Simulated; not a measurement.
Theory: DFT PBE, scalar-relativistic, plane waves, PAW. All cells share a 420 eV cutoff and Γ-centred k meshes spaced about 0.3 Å⁻¹ or finer (0.25 for metals, 2π included). No spin polarisation.

These are static total energies at zero pressure.

Compare these two cells of SiBN2, each relaxed at this level.

1.

```
CELL_PARAMETERS angstrom
2.69193 0.00000 0.00000
-1.34597 2.33128 0.00000
0.00000 0.00000 16.17283
ATOMIC_POSITIONS crystal
Si 0.00000 0.00000 0.07531
Si 0.00000 0.00000 0.92468
B 0.33333 0.66667 0.37242
B 0.66667 0.33333 0.62758
N 0.66667 0.33333 0.37241
N 0.33333 0.66667 0.62759
N 0.33333 0.66667 0.11658
N 0.66667 0.33333 0.88342
```

2.

```
CELL_PARAMETERS angstrom
5.33437 0.00000 0.00000
0.00000 6.35883 0.00000
0.00000 0.00000 4.70583
ATOMIC_POSITIONS crystal
Si 0.84780 0.15258 0.01072
Si 0.15220 0.84742 0.51072
Si 0.65220 0.65258 0.51072
Si 0.34780 0.34742 0.01072
B 0.60552 0.28157 0.51521
B 0.39448 0.71843 0.01521
B 0.89448 0.78157 0.01521
B 0.10552 0.21843 0.51521
N 0.14671 0.76564 0.86326
N 0.59248 0.23897 0.82580
N 0.85329 0.23436 0.36326
N 0.40752 0.76103 0.32580
N 0.35329 0.26564 0.36326
N 0.90752 0.73897 0.32580
N 0.64671 0.73436 0.86326
N 0.09248 0.26103 0.82580
```

Task: Which is lower in energy, and by how much?

Result: Cell 1 is lower, by 59 meV/atom. Cell 1 has space group P-3m1 (No. 164), 12.7 Å³/atom and a gap of 0.68 eV on its mesh; cell 2 has space group Pna2_1 (No. 33), 10.0 Å³/atom and no gap. Counting N atoms around B and Si (those within 1.25 times the shortest such distance or 1.15 times the sum of covalent radii, 1.27 where that leaves under three), cell 1 and cell 2 both have Si 3, B 3. Cell 1 holds Si–Si pairs (shortest 2.44 Å); in cell 2 the shortest Si–Si distance is 2.94 Å. Both come from trial cells of a structure search.

Weakly bound directions are ill-defined at this level, which has no dispersion term (P-3m1), and this can change margins and order among such cells. Kohn–Sham gaps at this level usually fall short of measured ones. Trial moments fell under 0.15 μB along the way in Pna2_1; another start might hold them. With atoms moved at random, cell 1 came back. Cell 2 had no clear such test and can be a saddle point.

Wall-clock times, where recorded: PBE single point (2 runs, 16 atoms), 1.7 to 1.9 min each on one thread; PBE cell relaxation (2 runs, 8 to 16 atoms), 16 s to 8.1 min each on one thread; PBE phonon run, 6 min on 3 threads. They ran on Arm Neoverse V1. Launch command of the longest: `dft run input.yaml --threads 1 --pin off --max-ram 2560MiB --backend cpu --events-out ev --progress --plain --runs-dir out`. This isn't a like-for-like benchmark. The hosts were shared with other jobs. The program was a development build.
